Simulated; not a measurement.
A crystal relaxed with r2SCAN has space group I-4m2 (No. 119) and a = 3.862 Å, c = 16.376 Å.

```
atom  site       x       y       z
  Xx    2a  0.0000  0.0000  0.0000
   P    4f  0.5000  0.0000  0.4166
  Ga    4e  0.0000  0.0000  0.3331
   P    2c  0.0000  0.5000  0.2500
```

r2SCAN gives an indirect gap of 1.90 eV, from Γ to X; the least direct gap is 2.08 eV at Γ–M (0.10 of the way from Γ). The lowest empty level at M lies only 13 meV higher, so the place of the conduction bottom isn't settled. The HSE06 gap is indirect, 2.27 eV (Γ to X), below the direct gap of 2.51 eV at Γ–M (0.10 of the way from Γ). The lowest empty level at M lies only 14 meV higher, so the place of the conduction bottom isn't settled. The PBE gap is indirect, 1.62 eV (Γ to X), below the direct gap of 1.79 eV at Γ–M (0.10 of the way from Γ). The lowest empty level at M lies only 10 meV higher, so the place of the conduction bottom isn't settled. Meshes: r2SCAN 10×10×10, HSE06 6×6×6, PBE 10×10×10.

**Question.** Which element is Xx?
A. In
B. B
C. Tl
D. Al

**Answer.** D. Xx is Al: AlGa2P3, ordered on the zincblende lattice (I-4m2) with 6 atoms a cell. Around Al lie 4 P at 2.37 Å; around P lie 2 Al at 2.37 Å and 2 Ga at 2.37 Å; around Ga lie 4 P at 2.36–2.37 Å; around P lie 4 Ga at 2.36 Å.

The calculation is spin-unpolarised, and the structure need not be a phase that has been made.

Run times: 6 timed runs behind this (inputs of 6 atoms) needed 14 s to 5.5 min of wall time each (median 37 s), on 4 threads of Arm Neoverse V2. For example: PBE band structure, 14 s; r2SCAN single point, 21 s; PBE relaxation, 33 s; r2SCAN relaxation, 41 s; HSE06 single point, 5.1 min. The times give a sense of scale, and aren't a controlled comparison. The hosts were shared, and the program was a development build.
